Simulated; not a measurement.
## LaFeO$_{3}$: input and output

The input, for the program (plane waves, PAW):

```yaml
crystal:
  lattice:
    - [4.07069303, 0.0, 0.0]
    - [0.0, 4.07069303, 0.0]
    - [0.0, 0.0, 4.07069303]
  atoms:
    - { symbol: Fe, position: [0.0, 0.0, 0.0] }
    - { symbol: O, position: [0.5, 0.0, 0.0] }
    - { symbol: O, position: [0.0, 0.5, 0.0] }
    - { symbol: O, position: [0.0, 0.0, 0.5] }
    - { symbol: La, position: [0.5, 0.5, 0.5] }
kpoints:
  mp_grid: { grid: [6, 6, 6], shift: [0, 0, 0] }
  band_path:
    path:
      - [0.0, 0.0, 0.0]
      - [0.0, 0.5, 0.0]
      - [0.5, 0.5, 0.0]
      - [0.0, 0.0, 0.0]
      - [0.5, 0.5, 0.5]
      - [0.0, 0.5, 0.0]
      - [0.5, 0.5, 0.5]
      - [0.5, 0.5, 0.0]
    npoints: 10
magnetization:
  noncollinear: true
  spin_orbit: true
scf:
  occupations: { method: fermi_dirac }
  lower_state_search: "off"
  max_iter: 200
hamiltonian:
  pseudopotentials: { kind: paw_fr }
  xc: pbe
  hubbard:
    projectors: all-electron-ortho-atomic
    sites: [{ species: Fe, l: d, u_eff: 5.72 }]
basis:
  ecutwfc: 420
  fft_grid_basis: typed
output:
  forces: true
  stress: true
  eigenvalues: true
  bader: true
  populations: true
  elf: true
  write_potential: true
  volumetric_format: npy
  dos:
    e_range: [-12, 8]
    de: 0.05
    projected: { site_lists: { Fe: [Fe], La: [La], O: [O] } }
    method: { smearing: { sigma: 0.1, scheme: gaussian } }
  write_density: true
checkpoint:
  read: saved_state
```

Run as

```sh
dft run input.yaml --threads 2 --pin off --max-ram 5120MiB --backend cpu --events-out ev --progress --plain --runs-dir out
```

The run starts from an earlier solution of this cell. The state carries no moments; the state need not be the lowest.

Excerpt of what it printed:

```
SCF iter   1: F=—  Δρ=3.55e-2  dr2=5.74e-2  dr2_m=0.00e0 (ungated)  |M|=0.00e0 ∫|m|=0.00e0 μB
SCF iter   2: F=—  Δρ=2.52e-2  dr2=2.77e-2  dr2_m=0.00e0 (ungated)  |M|=0.00e0 ∫|m|=0.00e0 μB
SCF iter   3: F=—  Δρ=6.92e-3  dr2=2.10e-2  dr2_m=0.00e0 (ungated)  |M|=0.00e0 ∫|m|=0.00e0 μB
SCF iter   4: F=—  Δρ=1.46e-3  dr2=4.28e-4  dr2_m=0.00e0 (ungated)  |M|=0.00e0 ∫|m|=0.00e0 μB
SCF iter   5: F=—  Δρ=6.32e-4  dr2=2.40e-4  dr2_m=0.00e0 (ungated)  |M|=0.00e0 ∫|m|=0.00e0 μB
SCF iter   6: F=—  Δρ=2.07e-4  dr2=3.05e-5  dr2_m=0.00e0 (ungated)  |M|=0.00e0 ∫|m|=0.00e0 μB
SCF iter   7: F=—  Δρ=9.65e-5  dr2=5.55e-6  dr2_m=0.00e0 (ungated)  |M|=0.00e0 ∫|m|=0.00e0 μB
SCF iter   8: F=—  Δρ=2.34e-5  dr2=5.07e-7  dr2_m=0.00e0 (ungated)  |M|=0.00e0 ∫|m|=0.00e0 μB
SCF iter   9: F=—  Δρ=1.70e-5  dr2=1.84e-7  dr2_m=0.00e0 (ungated)  |M|=0.00e0 ∫|m|=0.00e0 μB
SCF iter  10: F=—  Δρ=1.70e-5  dr2=1.94e-7  dr2_m=0.00e0 (ungated)  |M|=0.00e0 ∫|m|=0.00e0 μB
SCF iter  11: F=-12437.3238 eV  Δρ=1.45e-6  dr2=1.22e-9  dr2_m=0.00e0 (ungated)  |M|=0.00e0 ∫|m|=0.00e0 μB
Magnetization: |M| = 0.0000 μB,  M = (+0.0000, +0.0000, +0.0000) μB
Absolute magnetization: 0.0000 μB (∫|m|)
  site 0: m = (+0.0000, +0.0000, +0.0000) μB, |m| = 0.0000 μB  (R = 0.84 Å)
  site 1: m = (+0.0000, +0.0000, +0.0000) μB, |m| = 0.0000 μB  (R = 0.84 Å)
  site 2: m = (+0.0000, +0.0000, +0.0000) μB, |m| = 0.0000 μB  (R = 0.84 Å)
  site 3: m = (+0.0000, +0.0000, +0.0000) μB, |m| = 0.0000 μB  (R = 0.84 Å)
  site 4: m = (+0.0000, +0.0000, +0.0000) μB, |m| = 0.0000 μB  (R = 1.19 Å)
Free energy (F): -12437.3238 eV
Harris-Foulkes:  -12437.3238 eV  (|F-HF|=5.31e-10)
Internal energy: -12437.2109 eV  (E = F + TS)
E sigma→0 (E₀):  -12437.2673 eV
Entropy (-TS):   -0.1129 eV (-22.583 meV/atom)
Fermi energy:    10.0939 eV
--- Stress (GPa, compression-positive) ---
      -22.1298       0.0000       0.0000
        0.0000     -22.1298       0.0000
        0.0000       0.0000     -22.1298
  P = ⅓ Tr σ = -22.1298 GPa (-221.298 kbar)
--- Löwdin populations: 5 sites ---
  site symbol       q [e]
     0     Fe     14.8291
     1      O      6.7075
     2      O      6.7075
     3      O      6.7075
     4     La      9.8986
  spilling = 0.0033 (of n_electrons = 45.0000)
```

Origin: a known structure type with other elements, at an estimated volume, so it need not be a known compound. Caveats: started without moments under time reversal, so no moment could form; atoms or cell far from equilibrium.

Run time, from a saved density: 78 s on 2 threads of Arm Neoverse V1, with other jobs on the host, peak memory 1 GiB.
